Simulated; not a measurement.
Relaxed sheet of AlN (a trial structure of the honeycomb type):

```
Al N
1.0
     3.12143    0.00000    0.00000
    -1.56072    2.70324    0.00000
     0.00000    0.00000   28.00000
Al N
1 1
Direct
  0.33333 0.66667 0.50000
  0.66667 0.33333 0.50000
```

All numbers below come from DFT PBE+D3(BJ), scalar-relativistic, plane waves, PAW. Cutoff 420 eV; k points 9×9×1 on the computed 2-atom cell (Γ-centred); Gaussian smearing, width 0.02 eV; no spin polarisation. No periodic images along c.

Atoms relax at each strain; stress is positive in compression. Unstrained: gap 2.92 eV, thickness 0.000 Å.

Q: How does it respond to biaxial strain of -4, -2, +2, +4, +7 %?

A:
```tsv
strain (%)	ΔE (meV/cell)	σxx (N/m)	σyy (N/m)	gap
-4	198.1	10.36	10.36	3.22 eV
-2	46.7	4.66	4.66	3.08 eV
+2	41.7	-3.77	-3.77	2.73 eV
+4	157.5	-6.79	-6.79	2.51 eV
+7	444.1	-10.17	-10.17	2.13 eV
```

An odd mesh misses points on the zone edge, so a gap read on it can be too wide.

Run times: 6 of the runs behind this (inputs of 2 atoms) needed 5.9 to 7.8 s of wall time each (median 7 s), on one thread of Intel Xeon 6975P-C (Granite Rapids), where recorded. Some hosts were shared, and the program was a development build.
